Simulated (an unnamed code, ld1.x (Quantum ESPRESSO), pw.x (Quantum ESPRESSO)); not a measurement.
Equation-of-state test of one RRKJ potential (manganese)

manganese (Mn), norm-conserving RRKJ (Kleinman–Bylander form), made with ld1.x (Quantum ESPRESSO) 7.5 (PBEsol, scalar-relativistic). Core [Ar], reference 3d5 4s2 4p0. Waves: 4p (bound, empty): rc 3.40 bohr; 3d (bound): rc 1.25 bohr; 4s (bound): rc 1.80 bohr. Local part: the s channel. Core correction: none.

Crystal test: diamond Mn in pw.x 7.5, no spin, 9³ k-points, Fermi–Dirac smearing 0.01 Ry, cutoffs 170/680 Ry. The reference is all-electron LAPW (unnamed code) with the same functional, mesh and smearing; V0 and B0 come from Birch–Murnaghan fits to the pressures at five volumes. Errors are pseudo minus all-electron; Δ is the rms difference of the E(V) curves that follow from these fits, minima aligned, over ±6 % about the mean V0. Mesh and smearing are coarse, so the numbers serve the comparison and aren't converged zero-temperature values; the lattice is a test structure that the element need not adopt. Spin polarisation and strong correlation are left out, which matters for this element.

```tsv
V (Å³/atom)	P all-electron (GPa)	P pseudo (GPa)
13.762	10.13	20.81
14.124	5.18	15.11
14.486	0.82	10.07
14.848	-3.01	5.59
15.210	-6.38	1.63
```

All-electron: a0 = 4.884 Å (V0 = 14.56 Å³/atom), B0 = 159.8 GPa.

Pseudopotential: mean pressure error (GPa): +9.29. The pressure does not cross zero within the volumes sampled, so no fit is given. The largest radius (3.40 bohr) exceeds half the bond length (1.99 bohr), so the spheres overlap, which is one possible source of error among others. This is a poor potential for the solid.

**Question.** At the middle volume, how do free energy and pressure move when the wave cutoff is lowered (ecutrho kept at four times it)?

**Answer.**

```
cutoff (Ry)  shift of F (meV/atom)  shift of P (GPa)
         76                +3568.0           -219.79
        102                  +90.8            -11.47
        136                  +12.1             -0.54
```

The run at the middle volume (35 k-points, 11 iterations) took about 50 s on one core of a shared host (AMD EPYC 7R43 64-Core Processor, 256 threads, 1004 GiB, load 47).
